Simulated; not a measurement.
# Eigenvalues along a path: CCl (chair-type layer)

```
C Cl
1.0
     2.87109    0.00000    0.00000
    -1.43554    2.48644    0.00000
     0.00000    0.00000   19.99060
C Cl
2 2
Direct
  0.33333 0.66667 0.48749
  0.66667 0.33333 0.51251
  0.33333 0.66667 0.40019
  0.66667 0.33333 0.59981
```

The layer was relaxed from a prototype, whose stability wasn't tested.

All numbers are PBEsol results (scalar-relativistic) from the program, with a Γ-centred 15×15×1 k mesh, Fermi–Dirac smearing of 0.05 eV, no spin polarisation. Methods: LAPW: all electrons, basis error target 1 meV/atom.

Path points, in fractions of the reciprocal vectors: Γ (0.000, 0.000, 0.000), M (0.500, 0.000, 0.000), K (0.333, 0.333, 0.000). Levels in eV from the valence-band top; bands 11 to 24, counted from the lowest band of the run. The gap is 1.38 eV.

```
# k(1/Å) point b11 b12 b13 b14 b15 b16 b17 b18 b19 b20 b21 b22 b23 b24
0.000 Γ -20.43 -18.81 -15.22 -9.87 -6.12 -4.52 -4.52 -1.28 -1.28 0.00 0.00 1.38 1.88 2.84
0.180 - -20.34 -18.74 -15.14 -9.82 -6.13 -5.01 -4.67 -1.63 -1.33 -0.39 -0.08 1.52 2.19 2.92
0.361 - -20.10 -18.54 -14.92 -9.68 -6.28 -6.04 -5.06 -2.50 -1.49 -1.37 -0.30 1.81 2.49 3.14
0.541 - -19.72 -18.24 -14.57 -9.55 -7.44 -6.28 -5.54 -3.49 -2.60 -1.74 -0.59 2.12 2.34 3.43
0.722 - -19.21 -17.89 -14.13 -9.86 -8.17 -6.61 -6.00 -4.33 -3.83 -2.02 -0.89 1.90 2.75 3.57
0.902 - -18.64 -17.55 -13.64 -10.79 -8.17 -7.06 -6.36 -5.03 -4.76 -2.26 -1.14 1.71 3.24 3.56
1.083 - -18.12 -17.34 -13.17 -11.68 -8.08 -7.40 -6.59 -5.59 -5.25 -2.42 -1.31 1.63 3.49 3.60
1.263 M -17.88 -17.30 -12.89 -12.13 -8.06 -7.54 -6.67 -5.70 -5.48 -2.47 -1.37 1.62 3.48 3.68
1.368 - -17.86 -17.29 -12.87 -12.11 -8.07 -7.52 -6.79 -5.67 -5.49 -2.60 -1.50 1.81 3.51 3.70
1.472 - -17.81 -17.27 -12.82 -12.06 -8.12 -7.46 -7.07 -5.59 -5.51 -2.94 -1.88 2.36 3.57 3.76
1.576 - -17.73 -17.24 -12.72 -11.99 -8.31 -7.37 -7.33 -5.55 -5.47 -3.39 -2.41 3.12 3.66 3.88
1.680 - -17.62 -17.20 -12.60 -11.92 -8.70 -7.39 -7.27 -5.62 -5.29 -3.85 -3.00 3.72 3.77 4.30
1.785 - -17.50 -17.19 -12.45 -11.88 -9.12 -7.35 -7.18 -5.69 -5.07 -4.24 -3.57 3.88 3.89 5.17
1.889 - -17.38 -17.20 -12.27 -11.92 -9.42 -7.26 -7.14 -5.75 -4.82 -4.50 -4.07 3.97 3.97 5.00
1.993 K -17.27 -17.27 -12.07 -12.07 -9.52 -7.18 -7.18 -5.77 -4.61 -4.61 -4.36 4.00 4.00 4.95
2.201 - -17.60 -17.17 -12.61 -11.59 -9.21 -7.38 -7.06 -5.71 -4.81 -4.31 -3.74 3.86 3.93 5.06
2.410 - -18.17 -17.31 -13.21 -10.92 -8.53 -7.66 -6.83 -5.35 -4.64 -3.60 -2.90 3.54 3.64 4.76
2.618 - -18.85 -17.65 -13.82 -10.08 -7.92 -7.66 -6.39 -4.50 -4.23 -2.75 -2.01 3.09 3.25 4.07
2.827 - -19.49 -18.08 -14.38 -9.54 -7.62 -6.75 -5.92 -3.57 -3.28 -1.98 -1.18 2.47 3.09 3.47
3.035 - -20.00 -18.46 -14.83 -9.62 -6.45 -6.24 -5.31 -2.66 -2.00 -1.35 -0.52 1.93 2.93 3.03
3.244 - -20.32 -18.72 -15.12 -9.80 -6.13 -5.15 -4.73 -1.72 -1.37 -0.49 -0.12 1.56 2.28 2.94
3.452 Γ -20.43 -18.81 -15.22 -9.87 -6.12 -4.52 -4.52 -1.28 -1.28 0.00 0.00 1.38 1.88 2.84
```

Run time: the run behind this (4 atoms in its input) took 75 s of wall time on 2 threads of Arm Neoverse V1, with a peak memory of 1.1 GiB. Launch command: `dft run input.yaml --threads 2 --pin off --max-ram 5120MiB --backend cpu --events-out ev --progress --plain --runs-dir out`. The host was shared, so the time is rough. The program was a development build.
